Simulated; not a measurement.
The calculation used an electronic-structure code, DFT PBE, scalar-relativistic, plane waves, PAW. All cells share a 420 eV cutoff and Γ-centred k meshes spaced at most about 0.3 Å⁻¹ (2π included). No spin polarisation.

All energies are static (0 K, no zero-point motion).

Two relaxed structures of Sn3Pb2Se5:

A.

Space group I4/mmm (No. 139). a = 4.333 Å, b = 4.333 Å, c = 30.644 Å, α = 90.00°, β = 90.00°, γ = 90.00°
| atom | site | symmetry | x | y | z |
| --- | --- | --- | --- | --- | --- |
| Sn | 4e | 4mm | 0.5000 | 0.5000 | 0.4013 |
| Sn | 2b | 4/mmm | 0.5000 | 0.5000 | 0.0000 |
| Pb | 4e | 4mm | 0.5000 | 0.5000 | 0.1996 |
| Se | 2a | 4/mmm | 0.0000 | 0.0000 | 0.0000 |
| Se | 4e | 4mm | 0.5000 | 0.5000 | 0.0983 |
| Se | 4e | 4mm | 0.0000 | 0.0000 | 0.1980 |

B.

Space group Immm (No. 71). a = 4.329 Å, b = 6.128 Å, c = 21.672 Å, α = 90.00°, β = 90.00°, γ = 90.00°
```csv
atom,site,symmetry,x,y,z
Sn,4i,mm2,0.0000,0.0000,0.9016
Sn,2c,mmm,0.5000,0.5000,0.0000
Pb,4i,mm2,0.5000,0.5000,0.8001
Se,4j,mm2,0.5000,0.0000,0.8034
Se,4j,mm2,0.0000,0.5000,0.9024
Se,2b,mmm,0.5000,0.0000,0.0000
```

Task: Which form is favoured at zero pressure, and by what margin per atom?

Result: They are level within the accuracy (under 1 meV/atom apart). A has Sn and Pb ordered on rock salt sites, space group I4/mmm (No. 139), 28.8 Å³/atom and a gap of 0.16 eV on its mesh; B has Sn and Pb ordered on rock salt sites, space group Immm (No. 71), 28.7 Å³/atom and a gap of 0.07 eV. In A, around Sn on a site of symmetry 4mm lie 6 Se at 3.03–3.06 Å; Pb has 6 Se at 3.06–3.14 Å; Se on a site of symmetry 4/mmm is surrounded by 6 Sn at 3.03–3.06 Å; 3 more sites not described. In B, Sn on a site of symmetry mm2 is surrounded by 6 Se at 3.04–3.06 Å; Pb is surrounded by 6 Se at 3.06–3.12 Å; Se on a site of symmetry mm2 has 2 Sn at 3.04 Å and 4 Pb at 3.06–3.12 Å; 3 more sites not described. Both come from invented guesses.

Spin–orbit coupling, which can matter for Pb, is left out. Kohn–Sham gaps at this level usually fall short of measured ones. The missing spin–orbit coupling can work the other way here. Cells relaxed within their symmetry can be saddle points.
